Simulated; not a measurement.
Electrostatic potentials at the O nuclei in AlHO2

Cell: a computed structure from the Materials Project (it need not be an observed phase), ions relaxed with PBE at fixed cell.

Space group Pnma (No. 62); a = 9.3871, b = 2.8380, c = 4.3860 Å.

| site | Wyckoff | site symmetry | x | y | z |
| --- | --- | --- | --- | --- | --- |
| Al | 4c | .m. | 0.3573 | 0.2500 | 0.4497 |
| H | 4c | .m. | 0.5931 | 0.2500 | 0.0855 |
| O9 | 4c | .m. | 0.6962 | 0.2500 | 0.7997 |
| O13 | 4c | .m. | 0.5553 | 0.2500 | 0.3027 |

One atom of each set is listed.

Method: Kohn–Sham DFT, PBEsol, plane waves and PAW, scalar-relativistic, 420 eV cutoff, Γ-centred 3×8×5 k-points, Fermi–Dirac smearing 0.02 eV.

The potential at a nucleus is that of all electrons and the other nuclei. A higher potential binds the core electrons more strongly, so differences between sites of one element are the initial-state part of core-level shifts.

**Question.** Rank the O sites by the potential at the nucleus, lowest first, and give each against the lowest.
A. O9: 3 Al at 1.86–1.87 Å; also 3 H at 1.58–2.61 Å
B. O13: 1 H at 1.02 Å, 3 Al at 1.97 Å; also 1 Al at 3.04 Å

**Answer.** A (0.00 V), B (0.91 V).

The largest force is 0.3 eV/Å, so the atoms aren't at the calculated equilibrium and relaxing them would move these values.

Run time: the run behind this (16 atoms in its input) took 9.6 s (wall time) on one thread of Intel Xeon Platinum 8375C (Ice Lake). Launch command: `dft run input.yaml --threads 1 --pin off --max-ram 2560MiB --backend cpu --events-out ev --progress --plain --runs-dir out`. The host was shared with other jobs. The program was a development build.
